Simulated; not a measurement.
**Kick test of a cell of Ca2Sn2N**

The cell was found from a structure generator's guess, not taken from experiment.

Method: DFT PBE, scalar-relativistic, plane waves, PAW. Settings: cutoff 420 eV, Γ-centred mesh 12×12×4 on the computed 5-atom cell, Gaussian smearing of 0.10 eV; no spin polarisation.

The cell below (5 atoms, space group P-3m1 (No. 164)) is relaxed within its symmetry.

```cif
data_structure
_symmetry_space_group_name_H-M 'P 1'
_symmetry_Int_Tables_number 1
_cell_length_a 3.6657
_cell_length_b 3.6657
_cell_length_c 10.2249
_cell_angle_alpha 90.000
_cell_angle_beta 90.000
_cell_angle_gamma 120.000
_cell_volume 118.99
loop_
_atom_site_label
_atom_site_type_symbol
_atom_site_fract_x
_atom_site_fract_y
_atom_site_fract_z
_atom_site_occupancy
Ca1 Ca 0.66667 0.33333 0.87928 1
Ca2 Ca 0.33333 0.66667 0.12072 1
Sn1 Sn 0.66667 0.33333 0.39609 1
Sn2 Sn 0.33333 0.66667 0.60391 1
N1 N 0.00000 0.00000 0.00000 1
```

For the test a repeat of it with 10 atoms (edges 3.67, 3.67, 20.45 Å) was strained at random (σ = 1.5 % a component), the atoms were moved at random (σ = 0.05 Å), and all was relaxed again on a coarse 6×6×1 mesh (in the run’s order of axes) with 0.20 eV smearing, with no symmetry imposed.

Q: Does it come back?

A: It returns, within 1 meV/atom of the unmoved cell on that mesh and with the same symmetry when read at 0.1 Å (P1 at 0.01 Å, so small strains and shifts remain). No instability shows in this cell; modes of other wave vectors, which need another repeat, aren't tested.

Wall times, where recorded: PBE single point (10 atoms), 7.6 s; PBE cell relaxation (2 runs, 5 to 10 atoms), 86 s to 2.9 min each. They ran on one thread of Intel Xeon Platinum 8259CL (Skylake/Cascade Lake). Launch command: `dft run input.yaml --threads 1 --pin off --max-ram 2560MiB --backend cpu --events-out ev --progress --plain --runs-dir out`. Each time covers all that its run computed. The hosts were shared, so the times are rough. The program was a development build.
